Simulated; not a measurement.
# Structure search for HfZr4Ge3

Theory: DFT PBE, scalar-relativistic, plane waves, PAW. Settings: cutoff 420 eV, Γ-centred meshes spaced at most about 0.3 Å⁻¹, and about 0.25 Å⁻¹ or finer for metals (2π included), Gaussian smearing. No spin polarisation.

The zero of energy is the elements' standard structures at the same level; no fitted shifts are applied.

All energies are static (0 K, no zero-point motion). Larger cells and other orderings weren't all tried, so the list isn't exhaustive. For metals, differences of a few meV/atom aren't resolved. These runs have no spin–orbit coupling, which can matter for Hf.

Invented guesses were relaxed alike, and ends that match in structure were merged. ΔE counts from the first row. Coordination counts Ge atoms around Hf and Zr (those within 1.25 times the shortest such distance or 1.15 times the sum of covalent radii; a plus sign parts nearer from farther groups; a slash parts the counts of unlike sites).

```tsv
#	reached from	type and space group	atoms	Å³/atom	coordination	ΔE (meV/atom)	gap on mesh (eV)
1	a cell proposed by chemical analogy	P6_322 (No. 182)	16	19.8	Hf 6, Zr 5/6	0	0.00
2	a cell proposed by chemical analogy	P-6c2 (No. 188)	16	19.8	Hf 6, Zr 5/6	0	0.00
3	a cell proposed by chemical analogy	P-31m (No. 162)	16	19.8	Hf 6, Zr 5/6	0	0.00
4	a cell proposed by chemical analogy	I4/mcm (No. 140)	16	19.6	Hf 4, Zr 6	39	0.00
5	a cell proposed by chemical analogy	I4/mcm (No. 140)	16	19.7	Hf 4+2, Zr 5	53	0.00
```

The first two are tied within the noise. The first: Space group P6_322 (No. 182), hexagonal, a = 8.072 Å, c = 5.623 Å. Around Zr on a site of symmetry 2 lie 5 Ge at 2.76–3.02 Å, 8 Zr at 3.37–3.54 Å and 2 Hf at 3.37 Å; around Zr on a site of symmetry 32 lie 2 Hf at 2.81 Å, 6 Ge at 2.86 Å and 6 Zr at 3.37 Å; Hf has 2 Zr at 2.81 Å, 6 Ge at 2.86 Å and 6 Zr at 3.37 Å; around Ge lie 7 Zr at 2.76–3.02 Å, 2 Hf at 2.86 Å and 2 Ge at 3.33 Å. Its energy over the elements is −0.78 eV/atom. It lies below the elements, which doesn't yet make it stable against other compounds or structures. An observed structure of this formula, if there is one, may be missing.

```
Zr Hf Ge
1.0
     8.07210    0.00000    0.00000
    -4.03605    6.99064    0.00000
     0.00000    0.00000    5.62286
Zr Hf Ge
8 2 6
Direct
  0.74671 0.74671 0.00000
  0.00000 0.25329 0.00000
  0.25329 0.00000 0.00000
  0.66667 0.33333 0.25000
  0.25329 0.25329 0.50000
  0.00000 0.74671 0.50000
  0.74671 0.00000 0.50000
  0.33333 0.66667 0.75000
  0.66667 0.33333 0.75000
  0.33333 0.66667 0.25000
  0.00000 0.61067 0.00000
  0.61067 0.00000 0.00000
  0.38933 0.38933 0.00000
  0.00000 0.38933 0.50000
  0.61067 0.61067 0.50000
  0.38933 0.00000 0.50000
```

The second: Space group P-6c2 (No. 188), hexagonal, a = 8.072 Å, c = 5.622 Å. Around Zr on a site of symmetry m lie 5 Ge at 2.76–3.02 Å, 8 Zr at 3.37–3.54 Å and 2 Hf at 3.37 Å; Zr on a site of symmetry 32 has 2 Zr at 2.81 Å, 6 Ge at 2.87 Å and 6 Zr at 3.37 Å; Hf has 2 Hf at 2.81 Å, 6 Ge at 2.86 Å and 6 Zr at 3.37 Å; Ge has 7 Zr at 2.76–3.02 Å, 2 Hf at 2.86 Å and 2 Ge at 3.33 Å. Counting Ge atoms around Hf and Zr, the first and the second both have Hf 6, Zr 5/6. Cells relaxed within their symmetry can be saddle points.

```cif
data_structure
_symmetry_space_group_name_H-M 'P 1'
_symmetry_Int_Tables_number 1
_cell_length_a 8.0716
_cell_length_b 8.0716
_cell_length_c 5.6219
_cell_angle_alpha 90.000
_cell_angle_beta 90.000
_cell_angle_gamma 120.000
_cell_volume 317.20
loop_
_atom_site_label
_atom_site_type_symbol
_atom_site_fract_x
_atom_site_fract_y
_atom_site_fract_z
_atom_site_occupancy
Zr1 Zr 0.66657 0.58670 0.25000 1
Zr2 Zr 0.92014 0.33343 0.25000 1
Zr3 Zr 0.41330 0.07986 0.25000 1
Zr4 Zr 0.92014 0.58670 0.75000 1
Zr5 Zr 0.66657 0.07986 0.75000 1
Zr6 Zr 0.41330 0.33343 0.75000 1
Zr7 Zr 0.33333 0.66667 0.00000 1
Zr8 Zr 0.33333 0.66667 0.50000 1
Hf1 Hf 0.00000 0.00000 0.00000 1
Hf2 Hf 0.00000 0.00000 0.50000 1
Ge1 Ge 0.05526 0.72316 0.25000 1
Ge2 Ge 0.66790 0.94474 0.25000 1
Ge3 Ge 0.27684 0.33210 0.25000 1
Ge4 Ge 0.66790 0.72316 0.75000 1
Ge5 Ge 0.27684 0.94474 0.75000 1
Ge6 Ge 0.05526 0.33210 0.75000 1
```
